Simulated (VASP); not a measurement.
# BN: vacuum levels of a slab or layer

BN, sheet, 2 atoms in the cell. LDA; PAW potentials N, B (LDA set).

Vacuum (Å): 25; k-point spacing in the plane (1/Å): 0.13; In-plane mesh in multiples of three: yes; Dipole correction: yes; Starting cell: layer relaxed first with the same functional.

## Input

INCAR:
```
SYSTEM = BN
PREC = Accurate
ENCUT = 725
EDIFF = 1E-7
ISMEAR = 0
SIGMA = 0.05
LREAL = .False.
LASPH = .True.
ALGO = Normal
NELM = 120
LWAVE = .False.
LCHARG = .False.
GGA = CA
KPAR = 4
LVHAR = .True.
LVACPOTAV = .True.
LDIPOL = .True.
IDIPOL = 3
DIPOL = 0.5 0.5 0.5
AMIN = 0.01
```

KPOINTS:
```
Automatic mesh
0
Gamma
  24 24 1
  0 0 0
```

POSCAR:
```
BN
1.0
    2.4894083377      0.0000000000      0.0000000000
   -1.2447041689      2.1558908609      0.0000000000
    0.0000000000      0.0000000000     25.0000000000
N B
1 1
Direct
    0.0000000000      0.0000000000      0.5000000000
    0.3333333334      0.6666666666      0.5000000000
```

Commands:
```
cat potpaw_LDA.64/N/POTCAR potpaw_LDA.64/B/POTCAR > POTCAR
mpirun -np 4 vasp_std > vasp.out
```

## Result

- Ionisation potential, upper and lower face (eV): 6.09, 6.09
- Electron affinity, upper and lower face (eV): 1.49, 1.49
- Gap on the mesh (eV): 4.60

Ionisation potential: 6.09 eV on both faces.

Electron affinity: 1.49 eV on both faces.

Limits: Band edges are those on the mesh, and even and odd meshes hold different points.

VASP 6.6.1 took 75 s on 4 cores (Intel Xeon Platinum 8375C @ 2.90GHz (Ice Lake)), a shared host.
